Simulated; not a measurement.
System: CeB2C2, a cell derived from the structure in space group 131 by a strain and random displacements, 10 atoms in the cell.

```yaml
crystal:
  lattice:
    - [3.85859, 0.03979, 0.01393]
    - [0.03979, 3.79072, -0.07171]
    - [0.02737, -0.14088, 7.55808]
  atoms:
    - { symbol: Ce, position: [0.21470, 0.87114, 0.57705] }
    - { symbol: Ce, position: [0.20154, 0.84292, 0.09642] }
    - { symbol: B, position: [0.42261, 0.37336, 0.83714] }
    - { symbol: B, position: [0.00436, 0.37619, 0.84531] }
    - { symbol: B, position: [0.72155, 0.08845, 0.34494] }
    - { symbol: B, position: [0.72018, 0.65283, 0.33532] }
    - { symbol: C, position: [0.74051, 0.04390, 0.83667] }
    - { symbol: C, position: [0.70674, 0.68588, 0.85265] }
    - { symbol: C, position: [0.04219, 0.37695, 0.34495] }
    - { symbol: C, position: [0.42296, 0.38306, 0.33654] }
```
Lattice in Å, positions in fractions of it.

Method: PBE, plane waves, PAW datasets (generated soft set 1).

Cutoff 420 eV; k-mesh 3×3×2 Γ-centred; Fermi–Dirac smearing of 0.15 eV; no spin polarisation; no spin–orbit coupling.

As given, the pressure is 0.87 GPa.

```json
{"atom": "Ce1", "Fx (eV/Å)": "0.199", "Fy (eV/Å)": "0.193", "Fz (eV/Å)": "1.175"}
{"atom": "Ce2", "Fx (eV/Å)": "0.645", "Fy (eV/Å)": "1.000", "Fz (eV/Å)": "-0.449"}
{"atom": "B3", "Fx (eV/Å)": "1.858", "Fy (eV/Å)": "-0.446", "Fz (eV/Å)": "0.192"}
{"atom": "B4", "Fx (eV/Å)": "-1.094", "Fy (eV/Å)": "-0.900", "Fz (eV/Å)": "-0.182"}
{"atom": "B5", "Fx (eV/Å)": "0.364", "Fy (eV/Å)": "0.410", "Fz (eV/Å)": "-0.205"}
{"atom": "B6", "Fx (eV/Å)": "0.608", "Fy (eV/Å)": "0.575", "Fz (eV/Å)": "0.132"}
{"atom": "C7", "Fx (eV/Å)": "-1.968", "Fy (eV/Å)": "2.676", "Fz (eV/Å)": "0.160"}
{"atom": "C8", "Fx (eV/Å)": "0.893", "Fy (eV/Å)": "-1.873", "Fz (eV/Å)": "-0.663"}
{"atom": "C9", "Fx (eV/Å)": "0.313", "Fy (eV/Å)": "-0.495", "Fz (eV/Å)": "-0.268"}
{"atom": "C10", "Fx (eV/Å)": "-1.818", "Fy (eV/Å)": "-1.140", "Fz (eV/Å)": "0.108"}
```

Q: The cell is scaled to 98 % of its volume at fixed fractional coordinates. What happens?

A: The pressure goes up by 3.932 GPa to 4.806 GPa, a clamped-ion bulk modulus of about 195 GPa at this volume, and the free energy changes by +3.9 meV/atom.

```tsv
atom	Fx (eV/Å)	Fy (eV/Å)	Fz (eV/Å)
Ce1	0.215	0.202	1.255
Ce2	0.684	1.066	-0.470
B3	1.925	-0.494	0.176
B4	-1.122	-0.931	-0.190
B5	0.397	0.416	-0.197
B6	0.639	0.611	0.116
C7	-1.999	2.880	0.133
C8	0.861	-2.026	-0.650
C9	0.291	-0.539	-0.263
C10	-1.892	-1.185	0.090
```

The stress includes the program's correction for the finite plane-wave basis.

The k-mesh is coarse, so these values belong to this mesh and can lie far from the converged ones. The open f shell is treated without spin here, so this is a model state and not the ground state.
